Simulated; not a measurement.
## RbRuAu single point

The input, for the program (plane waves, PAW):

```yaml
crystal:
  lattice:
    - [3.27248, 4.012418, 0.028221]
    - [3.380285, -4.100167, -0.057029]
    - [0.028646, -0.069002, -6.406396]
  atoms:
    - { symbol: Au, position: [0.002282, 0.989641, 0.013374] }
    - { symbol: Au, position: [0.999671, 0.029992, 0.506045] }
    - { symbol: Rb, position: [0.376117, 0.62767, 0.739776] }
    - { symbol: Rb, position: [0.650384, 0.394364, 0.258807] }
    - { symbol: Ru, position: [0.789636, 0.200719, 0.744908], spin: 2, spin_axis: [0.37688, 0.15193, 0.91372] }
    - { symbol: Ru, position: [0.203292, 0.803096, 0.252801], spin: 2, spin_axis: [0.37688, 0.15193, 0.91372] }
kpoints:
  mp_grid: { grid: [4, 4, 3], shift: [0.0, 0.5, 0.0] }
magnetization:
  noncollinear: true
  spin_orbit: true
scf:
  occupations: { method: fermi_dirac, width: 0.1128 }
  lower_state_search: "off"
  max_iter: 200
hamiltonian:
  pseudopotentials: { kind: paw_fr }
  xc: pbe
basis:
  ecutwfc: 420
  fft_grid_basis: typed
output:
  forces: true
  stress: true
  eigenvalues: true
  populations: true
  elf: true
  write_potential: true
  volumetric_format: npy
  dos:
    e_range: [-12, 8]
    de: 0.05
    projected: { site_lists: { Au: [Au], Rb: [Rb], Ru: [Ru] } }
    method: { smearing: { sigma: 0.1, scheme: gaussian } }
checkpoint:
  read: saved_state
```

The saved state is an earlier solution for the same cell, perhaps on another mesh. Magnetic state (reached from a saved solution, and it need not be the lowest): Ru5 along (1.00, 0.03, 0.02), Ru6 along (1.00, 0.02, 0.00).

Parts of the output:

```
Warning: output.stress: scf.convergence.dr2_threshold = 1e-7 eV (the SCF's general default) is looser than the 6e-10 eV advised for a printed stress (1e-10 eV for each atom of the cell: 6).
Pseudopotentials: kind: paw_fr
Pseudopotential: Au, paw_fr, valence charge 19, recommended cutoff 420 eV (normal), Au.paw#standard-fr
Pseudopotential: Rb, paw_fr, valence charge 9, recommended cutoff 420 eV (normal), Rb.paw#standard-fr
Pseudopotential: Ru, paw_fr, valence charge 16, recommended cutoff 420 eV (normal), Ru.paw#standard-fr
Functional definition: PBE
  exchange = pbe_x(kappa = kappa, mu = beta*pi^2/3)
  correlation = pbe_c(beta = beta)
Crystal: 6 atoms, lattice volume = 172.827 Å³
Basis set: ecut = 420 eV, 3375 PW (Γ), exchange–correlation on 72×72×90 points (8 copies of the dense FFT grid, shifted against one another)
Bands: 106, of which v1, the nominal top of the filled ones, is band 88 counted from 1 (87 counted from 0)
Symmetry: 1 space group operations
Magnetic group: BNS 1.1 (UNI 1), of the structure as read, at distance tolerance 5.6e-5 Å
k-points: 48
Initial density: read from a saved state, or passed on in memory by an earlier SCF of this step, an earlier step, the calling program or the single point that the run made first
Starting moments: Σ|m| = 4 μB on 2 of 6 sites; this step starts from the density that it was given
Functional: x = pbe(κ = 0.804, μ = 0.2195), c = pbe(β = 0.0667)
SCF iter   1: F=—  Δρ=4.60e-3  dr2=4.07e-3  dr2_m=8.61e-3  |M|=3.93e0 ∫|m|=4.18e0 μB mc-row=0.0e0 uncertified=5
SCF iter   2: F=—  Δρ=3.24e-3  dr2=1.41e-3  dr2_m=4.26e-3  |M|=3.92e0 ∫|m|=4.18e0 μB mc-row=0.0e0
SCF iter   3: F=—  Δρ=2.29e-3  dr2=6.52e-4  dr2_m=2.14e-3  |M|=3.92e0 ∫|m|=4.18e0 μB mc-row=0.0e0
SCF iter   4: F=—  Δρ=1.62e-3  dr2=2.89e-4  dr2_m=1.06e-3  |M|=3.91e0 ∫|m|=4.18e0 μB mc-row=0.0e0
SCF iter   5: F=—  Δρ=1.15e-3  dr2=4.64e-5  dr2_m=5.33e-4  |M|=3.91e0 ∫|m|=4.17e0 μB mc-row=0.0e0
SCF iter   6: F=—  Δρ=8.10e-4  dr2=2.10e-5  dr2_m=2.67e-4  |M|=3.91e0 ∫|m|=4.17e0 μB mc-row=0.0e0
SCF iter   7: F=—  Δρ=5.73e-4  dr2=1.97e-5  dr2_m=1.33e-4  |M|=3.91e0 ∫|m|=4.17e0 μB mc-row=0.0e0
SCF iter   8: F=—  Δρ=4.94e-4  dr2=1.19e-3  dr2_m=4.19e-5  |M|=3.91e0 ∫|m|=4.17e0 μB mc-row=0.0e0  recentre
SCF iter   9: F=—  Δρ=2.98e-5  dr2=3.74e-6  dr2_m=1.74e-7  |M|=3.91e0 ∫|m|=4.17e0 μB mc-row=0.0e0
SCF iter  10: F=—  Δρ=2.12e-5  dr2=1.73e-6  dr2_m=3.15e-8  |M|=3.91e0 ∫|m|=4.17e0 μB mc-row=0.0e0
SCF iter  11: F=—  Δρ=1.39e-5  dr2=6.09e-7  dr2_m=7.89e-9  |M|=3.91e0 ∫|m|=4.17e0 μB mc-row=0.0e0
SCF iter  12: F=-44660.9553 eV  Δρ=4.32e-6  dr2=5.78e-8  dr2_m=6.00e-9  |M|=3.91e0 ∫|m|=4.17e0 μB mc-row=0.0e0
Magnetization: |M| = 3.9092 μB,  M = (+3.9077, +0.0974, +0.0446) μB
Absolute magnetization: 4.1751 μB (∫|m|, with the PAW one-centre terms)
  site 0: m = (+0.2105, +0.0049, +0.0020) μB, |m| = 0.2105 μB  (R = 0.90 Å)
  site 1: m = (+0.2051, +0.0053, +0.0028) μB, |m| = 0.2052 μB  (R = 0.91 Å)
  site 2: m = (+0.0160, +0.0006, +0.0001) μB, |m| = 0.0160 μB  (R = 1.39 Å)
  site 3: m = (+0.0136, +0.0002, +0.0001) μB, |m| = 0.0136 μB  (R = 1.34 Å)
  site 4: m = (+1.2097, +0.0355, +0.0247) μB, |m| = 1.2105 μB  (R = 0.91 Å)
  site 5: m = (+1.1763, +0.0233, +0.0028) μB, |m| = 1.1766 μB  (R = 0.90 Å)
Free energy (F): -44660.9553 eV
Harris-Foulkes:  -44660.9553 eV  (|F-HF|=1.06e-7)
Internal energy: -44660.7490 eV  (E = F + TS)
E sigma→0 (E₀):  -44660.8521 eV
Entropy (-TS):   -0.2063 eV (-34.387 meV/atom)
Fermi energy:    9.5686 eV
--- Forces (eV/Å), atoms counted from 1 ---
  atom   1  Au    -0.0833    -4.0070     3.9817
  atom   2  Au     0.3187     3.4944     3.2072
  atom   3  Rb    -0.0314    -0.0886    -0.1768
  atom   4  Rb    -0.2602    -0.1443     0.2256
  atom   5  Ru    -0.3086    -4.6181    -3.4055
  atom   6  Ru     0.3648     5.3636    -3.8322
--- Stress (GPa, compression-positive) ---
        0.5708       0.3888       0.1611
        0.3888      17.7943      -1.2037
        0.1611      -1.2037      18.5642
  P = ⅓ Tr σ = 12.3098 GPa (123.098 kbar)
```

Origin: a cell with some sites substituted, so it need not be a known compound. Caveats: the SCF threshold is loose for a stress; the k mesh is coarse if the cell is a metal; atoms or cell far from equilibrium.

Time and hardware: the run behind this (6 atoms in its input) needed 3.1 min of wall time on 2 threads (processor not recorded). The program was a development build.
